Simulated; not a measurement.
Level of theory: DFT PBE, scalar-relativistic, plane waves, PAW. All cells share a 420 eV cutoff and Γ-centred k meshes spaced at most about 0.3 Å⁻¹ (about 0.25 or finer for metals, 2π included). Collinear spin in cells that started with moments and kept them past the coarse steps, no spin elsewhere.

All energies are static (0 K, no zero-point motion).

Two forms of Sc₃Ge were relaxed alike.

A. (site moments Sc 0.3 (×2), 0.5 μB)

```xyz
4
Lattice="0.0000 3.4520 3.4520 3.4520 0.0000 3.4520 3.4520 3.4520 0.0000" Properties=species:S:1:pos:R:3 pbc="T T T"
Sc    1.7260    1.7260    1.7260
Sc    5.1780    5.1780    5.1780
Sc    3.4520    3.4520    3.4520
Ge    0.0000    0.0000    0.0000
```

B. (site moments Sc 0.5 (×3) μB)

```xyz
4
Lattice="4.3643 0.0000 0.0000 0.0000 4.3643 0.0000 0.0000 0.0000 4.3643" Properties=species:S:1:pos:R:3 pbc="T T T"
Sc    0.0000    0.0000    2.1822
Sc    0.0000    2.1822    0.0000
Sc    2.1822    0.0000    0.0000
Ge    2.1822    2.1822    2.1822
```

Question: Which form is favoured at zero pressure, and by what margin per atom?

Answer: B is lower, by 190 meV/atom. A has the BiF3 (D0_3) type, space group Fm-3m (No. 225), 20.6 Å³/atom and no gap on its mesh; B has the Cu3Au (L1_2) type, space group Pm-3m (No. 221), 20.8 Å³/atom and no gap. Counting Sc atoms around Ge (those within 1.25 times the shortest such distance or 1.15 times the sum of covalent radii; a plus sign parts nearer from farther groups), A has Ge 8+6 and B has Ge 12. In A, around Sc on a site of symmetry -43m lie 4 Ge at 2.99 Å, 4 Sc at 2.99 Å and 6 Sc at 3.45 Å; Sc on a site of symmetry m-3m has 8 Sc at 2.99 Å and 6 Ge at 3.45 Å; Ge has 8 Sc at 2.99 Å and 6 Sc at 3.45 Å. In B, around Sc lie 4 Ge at 3.09 Å and 8 Sc at 3.09 Å; around Ge lie 12 Sc at 3.09 Å. Both come from invented guesses.

Another magnetic order may lie lower. Cells relaxed within their symmetry can be saddle points.

Of two of the runs behind this (PBE cell relaxation; inputs of 4 atoms), the shorter took 67 s of wall time and the longer 5.1 min, on one thread of Arm Neoverse V1. Launch command: `dft run input.yaml --threads 1 --pin off --max-ram 2560MiB --backend cpu --events-out ev --progress --plain --runs-dir out`. The hosts were shared, so the times are rough. The program was a development build.
